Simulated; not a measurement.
# TePd: a short molecular-dynamics run

What does TePd do over 30 steps of 1 fs at constant energy, with velocities drawn for 2000 K? The cell is a defect cell of 8 atoms, taken as it stands, without a relaxation.

Method: DFT PBE, plane waves, PAW, scalar-relativistic, no spin polarisation.

The cell holds 8 atoms (Pd4Te4): a = 7.369 Å, b = 4.120 Å, c = 5.645 Å, α = 89.47°, β = 87.21°, γ = 91.79°.

Structure file:

```xyz
8
Lattice="6.4362 3.5850 0.1769 -2.1163 3.5346 0.0198 0.1073 0.0932 5.6433" Properties=species:S:1:pos:R:3 pbc="T T T"
Te    6.1243    3.6789    0.3187
Pd    2.2844    3.7187    5.4315
Pd   -1.5540    3.7288    2.4848
Pd    2.1714    3.5344    2.9418
Te    0.3969    2.5088    1.6386
Te    2.0846    5.8085    1.5286
Pd    0.0509    4.7383    4.3501
Te    4.0882    4.6260    4.2906
```

The structure above is the start of the run; the results belong to its end.

| quantity | value |
| --- | --- |
| length | 30 steps of 1 fs |
| temperature, first and last step | 2000 and 2713 K |
| temperature, second half | mean 2639 K, from 2476 to 2716 K |
| potential energy, second half | -72 meV/atom from the start |
| largest change of the total energy | 0.05 meV/atom |
| mean square displacement, second half | Pd 0.027, Te 0.018 Å² |

What this shows: The temperature starts at 2000 K and averages 2639 K in the second half, where it ranges from 2476 to 2716 K; the start was no minimum (force components up to 4.5 eV/Å), and the potential energy that it sheds (72 meV/atom) turns into motion. The total energy strays from its start by at most 0.05 meV/atom, under 0.1 % of the mean kinetic energy, so a step of 1 fs is short enough over this time. The farthest move is 0.25 Å, against a mean nearest distance of 2.4 Å at the start: no atom has changed site so far. 30 fs on 8 atoms is far too short and small for converged averages.

Q: Write an input and a launch command for the first run that leads to these results.

The input that was used; it is not the only one that fits:

The input, input.yaml:

```yaml
crystal:
  lattice:
    - [6.436246, 3.584982, 0.176921]
    - [-2.116336, 3.534614, 0.019783]
    - [0.107328, 0.093171, 5.643267]
  atoms:
    - { symbol: Te, position: [0.969714, 0.056619, 0.02588] }
    - { symbol: Pd, position: [0.50763, 0.512305, 0.944761] }
    - { symbol: Pd, position: [0.070806, 0.971678, 0.434679] }
    - { symbol: Pd, position: [0.489981, 0.489685, 0.504209] }
    - { symbol: Te, position: [0.215905, 0.483368, 0.281901] }
    - { symbol: Te, position: [0.643393, 0.98423, 0.247257] }
    - { symbol: Pd, position: [0.322092, 0.993906, 0.757274] }
    - { symbol: Te, position: [0.785097, 0.493135, 0.733964] }
kpoints:
  mp_grid: { grid: [2, 4, 3] }
magnetization:
  spin_polarized: false
scf:
  occupations: { method: fermi_dirac, width: 0.1 }
hamiltonian:
  pseudopotentials: { kind: paw }
  xc: pbe
basis:
  ecutwfc: 420
md:
  timestep: 1.0
  n_steps: 30
  ensemble: nve
  temperature: 2000.0
  initial_velocities: maxwell_boltzmann
  seed: 496031
```

On the command line:

```
$ dft run input.yaml --threads 2 --pin off --max-ram 2560MiB --backend cpu --events-out ev --progress --plain --runs-dir out
```

The run behind this (8 atoms in its input) took 5.5 min on 2 threads (processor not recorded). The program was a development build.
